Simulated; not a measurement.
Runs of the program on TePt. The structure is hexagonal, space group P-6m2 (No. 187). Conventional cell: a = 3.955 Å, b = 3.955 Å, c = 3.860 Å, α = 90.00°, β = 90.00°, γ = 120.00°. Around Pt (site symmetry -6m2) lie 6 Te at 2.99 Å. Te (site symmetry -6m2) is surrounded by 6 Pt at 2.99 Å. Measurements of this composition are mostly on another form, of space group No. 166.

```tsv
level	spin	U	k mesh	smearing	hubbard projectors	double counting	gap on the mesh (eV)	pressure (GPa)	moment (μB)
LDA+U	collinear, ferromagnetic start	Pt d U = 7 eV	6 × 6 × 5	gaussian 0.05 eV	ortho-atomic (the default)	fll (the default)	none	-15.9	0.00
LDA+U	collinear, random start	Pt d U = 4 eV	6 × 6 × 5	gaussian 0.05 eV	ortho-atomic (the default)	fll (the default)	none	(a)	0.00
LDA+U	collinear, program default start	Pt d U = 7 eV	6 × 6 × 5	gaussian 0.05 eV	ortho-atomic (the default)	fll (the default)	none	-15.9	0.00
PBE	off	-	8 × 8 × 7	fermi-dirac 0.05 eV	-	-	none	-11.6	-
```

Alike in all rows: task single point; potentials or basis built-in PAW; cell as given; cutoff (eV) 420.

Problem. Estimate the missing entries.

Solution. (a) -16.6.

Caveats: the magnetic or orbital state may not be the lowest (some runs); the PAW data sets come from PBE, with cores solved anew for the run's functional, which leaves a small shift of forces and pressure (some runs); the U is typed as a test and isn't derived for this compound (some runs).

A k mesh can miss the band edges, and the runs leave out spin-orbit coupling on Pt, Te.

A gap of «none» marks a metal or a gap under the smearing width.

Not every run made on this cell is shown here.

Wall time of the runs with 2 atoms in the input: PBE single point, 2.2 s on one thread of Intel Xeon at 2.3 GHz; LDA+U single point (3 runs), 7.6 to 13 s each on 2 threads of Intel Xeon at 2.5 GHz (Skylake/Cascade Lake). Launch command of the longest: `dft run input.yaml --threads 2 --pin off --max-ram 5632MiB --backend cpu --events-out ev --progress --plain --runs-dir out`. Each time covers all that its run computed. The hosts were shared, so the times are rough. The program was a development build.
